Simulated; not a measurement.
These are results of DFT PBE, scalar-relativistic, plane waves, PAW, not measurements. Settings: cutoff 420 eV, Γ-centred meshes spaced at most about 0.3 Å⁻¹, and about 0.25 Å⁻¹ or finer for metals (2π included), Gaussian smearing. Spin is collinear in cells that carry moments; the others ran without spin or lost their moments.

All energies are static (0 K, no zero-point motion).

Problem. Order these relaxed structures of NbAgTe2Br3 by energy, lowest first, with the energy over the lowest of them.
A. (parallel moments up to 0.5 μB) Space group Amm2 (No. 38), orthorhombic, a = 3.778 Å, b = 8.861 Å, c = 14.771 Å. Nb has 2 Br at 2.57 Å, 4 Te at 2.87 Å and 1 Ag at 3.15 Å; Ag is surrounded by 3 Br at 2.52–2.61 Å and 1 Nb at 3.15 Å; Te is surrounded by 1 Te at 2.75 Å and 2 Nb at 2.87 Å; around Br on a site of symmetry mm2 lies 1 Ag at 2.52 Å; 1 more site not described.
B. (no moments) Space group Amm2 (No. 38), orthorhombic, a = 5.571 Å, b = 13.132 Å, c = 8.607 Å. Nb has 2 Br at 2.48 Å, 1 Te at 2.62 Å and 2 Te at 2.81 Å; around Ag lie 1 Br at 2.53 Å and 1 Te at 2.64 Å; Te on its first site is surrounded by 1 Ag at 2.64 Å and 2 Nb at 2.81 Å; Br on a site of symmetry mm2 is surrounded by 1 Ag at 2.53 Å and 2 Te at 3.03 Å; 2 more sites not described.
C. (no moments) Space group Pmm2 (No. 25), orthorhombic, a = 3.587 Å, b = 10.454 Å, c = 7.105 Å. Nb has 2 Br at 2.46 Å, 2 Te at 2.70 Å and 2 Ag at 2.96 Å; Ag has 1 Te at 2.73 Å, 2 Nb at 2.96 Å, 4 Br at 3.16 Å and 2 Ag at 3.59 Å; around Te on its first site lies 1 Br at 2.50 Å; Br on a site of symmetry m is surrounded by 1 Nb at 2.46 Å and 2 Ag at 3.16 Å; 2 more sites not described.

Solution. A (0 meV/atom), B (100 meV/atom), C (237 meV/atom). Counting Br or Te atoms around Ag and Nb (for each partner element, those within 1.25 times its shortest distance or 1.15 times the sum of covalent radii, where it is the nearest in units of that sum or under 1.3; a plus sign parts groups by distance over the sum of covalent radii): A has Nb 6, Ag 3; B has Nb 5, Ag 2; C has Nb 4, Ag 1+4. A holds Te–Te pairs (shortest 2.75 Å) (bonds between like non-metal atoms; other contacts aren't counted). All come from invented guesses.

Weakly bound directions are ill-defined at this level, which has no dispersion term (Amm2 at 35.3 Å³/atom, Amm2 at 45.0 Å³/atom, Pmm2), and this can change margins and order among such cells. Spin–orbit coupling, which can matter for Te, is left out. In Amm2 at 45.0 Å³/atom, Pmm2 an odd number of electrons in the primitive cell allows no gap without spin; a larger cell or a magnetic state could open one. A magnetic state wasn't ruled out in cells without spin, among them Amm2 at 45.0 Å³/atom, Pmm2. Another magnetic order may lie lower. Cells relaxed within their symmetry can be saddle points. Some types were kept out of the candidates beforehand, so the set may lack a known form.
